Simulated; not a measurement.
# Calculated electric field gradients for LiBeH₃ with one atom moved

The cell is an entry of the Crystallography Open Database (COD; perhaps a calculated or model structure), relaxed with PBE at fixed cell and then changed (atom 12 (H) moved by 0.10 Å).

```
Li Be H
1.0
     4.53610    0.00000    0.00000
     0.00000    6.29930    0.00000
     0.00000    0.00000    4.41040
Li Be H
4 4 12
Direct
  0.44850 0.75000 0.48966
  0.05150 0.25000 0.98966
  0.94850 0.75000 0.01034
  0.55150 0.25000 0.51034
  0.00000 0.00000 0.50000
  0.50000 0.00000 0.00000
  0.50000 0.50000 0.00000
  0.00000 0.50000 0.50000
  0.70679 0.96318 0.29145
  0.79321 0.03682 0.79145
  0.20679 0.53682 0.20855
  0.29321 0.47906 0.70855
  0.29321 0.03682 0.70855
  0.20679 0.96318 0.20855
  0.79321 0.46318 0.79145
  0.70679 0.53682 0.29145
  0.98379 0.25000 0.42786
  0.51621 0.75000 0.92786
  0.48379 0.25000 0.07214
  0.01621 0.75000 0.57214
```

Sites (sets of like atoms) are named by element and the number of their first atom in this list.

The numbers come from a DFT calculation (PBE, plane waves and PAW, scalar-relativistic, 420 eV cutoff, Γ-centred 6×5×6 k-points, Fermi–Dirac smearing 0.02 eV).

Conventions: |V_zz| ≥ |V_yy| ≥ |V_xx|, η = (V_xx − V_yy)/V_zz, C_Q = eQV_zz/h.

Li-7: I = 3/2, Q = -40.10 mb; ⁹Be: I = 3/2, Q = 52.88 mb; H-2: I = 1, Q = 2.858 mb. Nuclear quadrupole moments: year-2017 set (Pyykkö).

| site | atoms (order as listed) | first shell | V_zz (10²¹ V/m²) | η | C_Q (MHz) |
| --- | --- | --- | --- | --- | --- |
| Li1 | 1 | 8 H at 1.96–2.17 Å | 0.033 | 0.73 | -0.032 |
| Li2 | 2 | 8 H at 1.96–2.20 Å | 0.038 | 0.73 | -0.036 |
| Li3 | 3 | 8 H at 1.96–2.17 Å | 0.031 | 1.00 | -0.030 |
| Li4 | 4 | 8 H at 1.96–2.17 Å | 0.029 | 0.76 | -0.029 |
| Be5 | 5, 6 | 6 H at 1.61–1.63 Å | 0.065 | 0.47 | 0.084 |
| Be7 | 7 | 6 H at 1.60–1.63 Å | 0.069 | 0.62 | 0.089 |
| Be8 | 8 | 6 H at 1.61–1.63 Å | 0.059 | 0.59 | 0.076 |
| H9 | 9, 10, 11, 14, 15, 16 | 2 Be at 1.61–1.63 Å, 1 Li at 1.99 Å; also 3 Li at 2.13–2.74 Å | 0.71 | 0.10 | 0.049 |
| H12 | 12 | 2 Be at 1.60–1.62 Å, 3 Li at 2.05–2.20 Å | 0.78 | 0.01 | 0.054 |
| H13 | 13 | 2 Be at 1.61–1.63 Å, 1 Li at 1.99 Å; also 3 Li at 2.13–2.74 Å | 0.71 | 0.10 | 0.049 |
| H17 | 17 | 2 Be at 1.61 Å, 2 Li at 1.96–1.99 Å; also 2 Li at 2.50–2.60 Å | 0.75 | 0.18 | 0.052 |
| H18 | 18 | 2 Be at 1.61 Å, 2 Li at 1.96–1.99 Å; also 2 Li at 2.50–2.60 Å | 0.75 | 0.18 | 0.052 |
| H19 | 19 | 2 Be at 1.61 Å, 2 Li at 1.96–1.99 Å; also 2 Li at 2.50–2.60 Å | 0.75 | 0.18 | 0.052 |
| H20 | 20 | 2 Be at 1.61 Å, 2 Li at 1.96–1.99 Å; also 2 Li at 2.50–2.60 Å | 0.75 | 0.18 | 0.052 |

The atoms aren't relaxed after the move (largest force 0.3 eV/Å).

Time and hardware: the run behind this (20 atoms in its input) took 83 s on one thread of AMD EPYC 7R43 (Zen 3). Command: `dft run input.yaml --threads 1 --pin off --max-ram 3072MiB --backend cpu --events-out ev --progress --plain --runs-dir out`. The host was shared, and the program was a development build.
